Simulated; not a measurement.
Theory: DFT PBE, scalar-relativistic, plane waves, PAW. Each cell gets a short relaxation within its symmetry: 420 eV, a coarse mesh through Γ, smearing of 0.2 eV, at most 16 steps to 0.08 eV/Å and 0.8 GPa. No spin polarisation. Energies are free energies per atom, good to about 0.1 eV/atom between metallic cells, end volumes are rough, and groups of ends are read at 0.1 Å.

Two trial cells of Ir₄Pt, not yet relaxed:

A.

Space group P4/mmm (No. 123). a = 2.424 Å, b = 2.424 Å, c = 12.418 Å, α = 90.00°, β = 90.00°, γ = 90.00°
```json
{"atom": "Ir", "site": "2g", "symmetry": "4mm", "x": "0.0000", "y": "0.0000", "z": "0.2000"}
{"atom": "Ir", "site": "2g", "symmetry": "4mm", "x": "0.0000", "y": "0.0000", "z": "0.4000"}
{"atom": "Pt", "site": "1a", "symmetry": "4/mmm", "x": "0.0000", "y": "0.0000", "z": "0.0000"}
```

B.

Space group I4/mmm (No. 139). a = 5.456 Å, b = 5.456 Å, c = 5.776 Å, α = 90.00°, β = 90.00°, γ = 90.00°
```csv
atom,site,symmetry,x,y,z
Ir,8i,m2m.,0.2630,0.0000,0.0000
Pt,2b,4/mmm,0.0000,0.0000,0.5000
```

Question: Which is lower as given, and which after relaxing?

Answer: As given, A is lower by 1.65 eV/atom. Relaxed, B is lower by 0.56 eV/atom, so the order turns round. A goes from P4/mmm at 14.6 Å³/atom to P4/mmm at 17.3 Å³/atom and gains 0.43 eV/atom. B goes from I4/mmm at 17.2 Å³/atom to I4/mmm at 15.7 Å³/atom and gains 2.64 eV/atom. The closest pair in A goes from Ir–Ir and Pt–Pt at 2.42 Å to Ir–Ir at 2.45 Å. The closest pair in B goes from Ir–Ir at 2.03 Å to Ir–Ir at 2.60 Å. At the end: counting all near atoms (those within 1.25 times the shortest distance at each site), A has Ir 6, Pt 6 and B has Ir 9, Pt 8. The lowest end among all the guesses of this search lies 0.19 eV/atom under the better of the two.

Spin–orbit coupling, which can matter for Ir and Pt, is left out.

Time and hardware: of two of the runs behind this (PBE cell relaxation; inputs of 5 atoms), the shorter took 29 s of wall time and the longer 43 s, on one thread of Intel Xeon Platinum 8488C (Sapphire Rapids). Launch command: `dft run input.yaml --threads 1 --pin off --max-ram 2560MiB --backend cpu --events-out ev --progress --plain --runs-dir out`. The hosts were shared with other jobs. The program was a development build.
